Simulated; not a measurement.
# LuClO: reading a single point

```yaml
crystal:
  lattice:
    - [3.71289, 0.00000, 0.00000]
    - [0.00000, 3.71289, 0.00000]
    - [0.00000, 0.00000, 8.23926]
  atoms:
    - { symbol: Lu, position: [0.75000, 0.75000, 0.36724] }
    - { symbol: Lu, position: [0.25000, 0.25000, 0.63276] }
    - { symbol: Cl, position: [0.25000, 0.25000, 0.17180] }
    - { symbol: Cl, position: [0.75000, 0.75000, 0.82820] }
    - { symbol: O, position: [0.75000, 0.25000, 0.50000] }
    - { symbol: O, position: [0.25000, 0.75000, 0.50000] }
```

Single point with PBE, no spin polarisation. Cutoff 420 eV, PAW datasets, 7×7×3 Γ-centred k mesh, cold filling (width 0.1177 eV).

Where is the largest force?

The largest is on Lu1 (and as large on other atoms): 1.25 eV/Å, components (0.00, 0.00, -1.25). It makes 121° with the line to a nearest neighbour, O5 at 2.15 Å.

Is the cell too large or too small?

The pressure is 2.2 GPa (compression positive), so with the atoms held at these fractions the cell would first expand; the forces are large, so a full relaxation may end otherwise. The principal stresses 1.1, 2.7, 2.7 GPa differ, so its shape would change too.

What do density and ELF say about some of the short contacts?

Lu–O at 2.15 Å: least valence density 0.57 e/Å³ and ELF 0.18 there. Cl–Lu at 3.08 Å: least valence density 0.12 e/Å³ and ELF 0.08 there. Cl–O at 3.28 Å: least valence density 0.09 e/Å³ and ELF 0.07 there, a closed-shell (ionic or weak) contact. Both are smooth PAW fields, read partly inside the augmentation spheres.

What is the character of the valence top and the conduction bottom?

Within 0.7 eV of the edges, the states project mainly on Cl p (56 %) and O p (32 %) below the gap and on Lu s (50 %) and Lu d (33 %) above it.

What is the formation energy?

-2.95 eV an atom against the elements' usual phases (free molecules for gases, crystals otherwise, with no correction for O₂ or N₂), so it is bound against them; other compounds may still compete. Relaxing would lower it.

How is the charge shared?

Bader charges in e: Lu +2.12, Cl -0.78, O -1.35. In the mean Lu gives up most and O takes most.

Is there a gap, and of what kind?

The gap is 4.83 eV, direct at the points sampled. A semilocal functional usually gives too small a gap.

Origin: a known structure type with other elements, at an estimated volume, so it need not be a known compound.

Cost: the run behind this (6 atoms in its input) took 49 s of wall time on one thread (processor not recorded). The program was a development build.
